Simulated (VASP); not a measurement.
# Settings for Hf: band structure

Hf, P6_3/mmc (no. 194), 2 atoms in the cell. AM05; PAW potentials Hf_pv (PBE set). VASP 6.6.1.

Wanted: band energies at the path's corners within 0.02 eV.

What the run is for: bands; Route: KPOINTS_OPT.

Caution: the series after EDIFF ran at its loose choice, so their scatter is partly unfinished convergence.

Band energies at the path's corners: the two highest filled and two next bands alone, counted from the Fermi level of the mesh, whose own shifts they hold.

POSCAR:
```
Hf
1.0
    3.1967000000      0.0000000000      0.0000000000
   -1.5983500000      2.7684234083      0.0000000000
    0.0000000000      0.0000000000      5.0578000000
Hf
2
Direct
    0.6666666667      0.3333333333      0.7500000000
    0.3333333333      0.6666666667      0.2500000000
```

The series start from Plane-wave cutoff (eV): 250; Smearing width (eV): 0.07; k-point mesh: 11 × 11 × 6; Electronic threshold (eV): 1e-6; Precision mode (PREC): Accurate; Bands in all (NBANDS): 25; Aspherical gradient terms in the spheres (LASPH): yes; Highest l that the mixer handles (LMAXMIX): 4. Each series keeps the choices made before it, and each single choice may use up half of a tolerance.

## Plane-wave cutoff (eV)

| Plane-wave cutoff (eV) | Band energies at the path's corners, largest deviation (eV) | Time (s) |
|---|---|---|
| 180 | 0.077 | 24 |
| 220 | 0.032 | 22 |
| 250 | 0.004 | 21 |
| 290 | 0.003 | 51 |
| 350 | 0.001 | 60 |
| 440 | 0.000 | 85 |
| 500 (reference) | 0.000 | 80 |

Chosen: 250, the loosest value from which every tighter one stays within half of the tolerance.

## Smearing width (eV)

| Smearing width (eV) | Band energies at the path's corners, largest deviation (eV) | Time (s) |
|---|---|---|
| 0.3 | 0.006 | 26 |
| 0.2 | 0.016 | 33 |
| 0.15 | 0.018 | 32 |
| 0.1 | 0.015 | 25 |
| 0.07 | 0.010 | 21 |
| 0.04 (reference) | 0.000 | 34 |

Chosen: 0.07.

These runs use the 11 × 11 × 6 mesh, and narrower widths need denser meshes.

## k-point mesh

| k-point mesh | Band energies at the path's corners, largest deviation (eV) | Time (s) |
|---|---|---|
| 4 × 4 × 3 | 0.145 | 18 |
| 6 × 6 × 3 | 0.072 | 20 |
| 7 × 7 × 4 | 0.088 | 25 |
| 9 × 9 × 5 | 0.032 | 26 |
| 11 × 11 × 6 | 0.030 | 21 |
| 13 × 13 × 7 | 0.013 | 29 |
| 16 × 16 × 9 (reference) | 0.000 | 36 |

Chosen: 16 × 16 × 9; the next looser run is off by more than half of the tolerance, so convergence isn't shown beyond this value.

## Electronic threshold (eV)

| Electronic threshold (eV) | Band energies at the path's corners, largest deviation (eV) | Time (s) |
|---|---|---|
| 0.001 | 0.004 | 40 |
| 0.0001 | 0.001 | 38 |
| 1e-5 | 0.000 | 55 |
| 1e-6 | 0.000 | 36 |
| 1e-7 (reference) | 0.000 | 47 |

Chosen: 0.001.

## Precision mode (PREC)

| Precision mode (PREC) | Band energies at the path's corners, largest deviation (eV) | Time (s) |
|---|---|---|
| SingleN | 0.002 | 21 |
| Normal | 0.000 | 25 |
| Accurate (reference) | 0.000 | 40 |

Chosen: SingleN.

## Bands in all (NBANDS)

| Bands in all (NBANDS) | Band energies at the path's corners, largest deviation (eV) | Time (s) |
|---|---|---|
| 15 | 0.003 | 16 |
| 16 | 0.003 | 12 |
| 17 | 0.003 | 19 |
| 19 | 0.002 | 18 |
| 25 | 0.001 | 21 |
| 35 (reference) | 0.000 | 29 |

Chosen: 15.

The chosen value ran slower here than the next tighter one.

## Aspherical gradient terms in the spheres (LASPH)

| Aspherical gradient terms in the spheres (LASPH) | Band energies at the path's corners, largest deviation (eV) | Time (s) |
|---|---|---|
| no | 0.002 | 12 |
| yes (reference) | 0.000 | 16 |

Chosen: no.

## Highest l that the mixer handles (LMAXMIX)

| Highest l that the mixer handles (LMAXMIX) | Band energies at the path's corners, largest deviation (eV) | Time (s) |
|---|---|---|
| 2 | 0.000 | 12 |
| 4 | 0.000 | 12 |
| 6 (reference) | 0.000 | 18 |

Chosen: 2.

## All choices together

| Input | Band energies at the path's corners, largest deviation (eV) | Time (s) |
|---|---|---|
| the program's defaults (naive) | 0.082 | 8.0 |
| chosen settings | 0.005 | 12 |
| reference settings throughout | 0.000 | 224 |

The chosen settings stay within the tolerance of the reference run, but the reference itself isn't shown to be converged in: k-point mesh.

## The input

INCAR:
```
SYSTEM = Hf
ALGO     = Normal         ! electronic algorithm
EDIFF    = 0.001          ! SCF threshold, eV
ENCUT    = 250            ! plane-wave cutoff, eV
GGA      = AM             ! functional
GGA_COMPAT= .False.      
ISMEAR   = 0              ! smearing method
LASPH    = .False.        ! aspherical terms in the spheres
LCHARG   = .False.        ! write CHGCAR
LMAXMIX  = 2              ! l up to which the mixer works
LREAL    = .False.        ! projectors in reciprocal space
LWAVE    = .False.        ! write WAVECAR
NBANDS   = 15             ! bands
NELM     = 120            ! most SCF steps
PREC     = SingleN        ! precision mode
SIGMA    = 0.07           ! smearing width, eV
```

KPOINTS:
```
Automatic mesh
0
Gamma
  16 16 9
  0 0 0
```

KPOINTS_OPT:
```
path GMKGALHA,LM,KH
12
line-mode
reciprocal
 0.0000000000  0.0000000000  0.0000000000  G
 0.5000000000  0.0000000000  0.0000000000  M

 0.5000000000  0.0000000000  0.0000000000  M
 0.3333333333  0.3333333333  0.0000000000  K

 0.3333333333  0.3333333333  0.0000000000  K
 0.0000000000  0.0000000000  0.0000000000  G

 0.0000000000  0.0000000000  0.0000000000  G
 0.0000000000  0.0000000000  0.5000000000  A

 0.0000000000  0.0000000000  0.5000000000  A
 0.5000000000  0.0000000000  0.5000000000  L

 0.5000000000  0.0000000000  0.5000000000  L
 0.3333333333  0.3333333333  0.5000000000  H

 0.3333333333  0.3333333333  0.5000000000  H
 0.0000000000  0.0000000000  0.5000000000  A

 0.5000000000  0.0000000000  0.5000000000  L
 0.5000000000  0.0000000000  0.0000000000  M

 0.3333333333  0.3333333333  0.0000000000  K
 0.3333333333  0.3333333333  0.5000000000  H
```

Commands:
```
cat potpaw_PBE.64/Hf_pv/POTCAR > POTCAR
mpirun -np 1 vasp_std > vasp.out
```

Limits: Spin-orbit coupling is off, though it shifts bands of the heavy elements by a tenth of an eV or more.

The chosen input took VASP 6.6.1 12 s on 1 core (Intel Xeon Platinum 8488C (Sapphire Rapids)), a shared host.

## An input that fails: damping step far too long

It ends without the result that was asked for.

Changes against the starting input:
```
- ALGO = Normal
- NELM = 120
+ ALGO = Damped
+ NELM = 82
+ TIME = 4.0
```
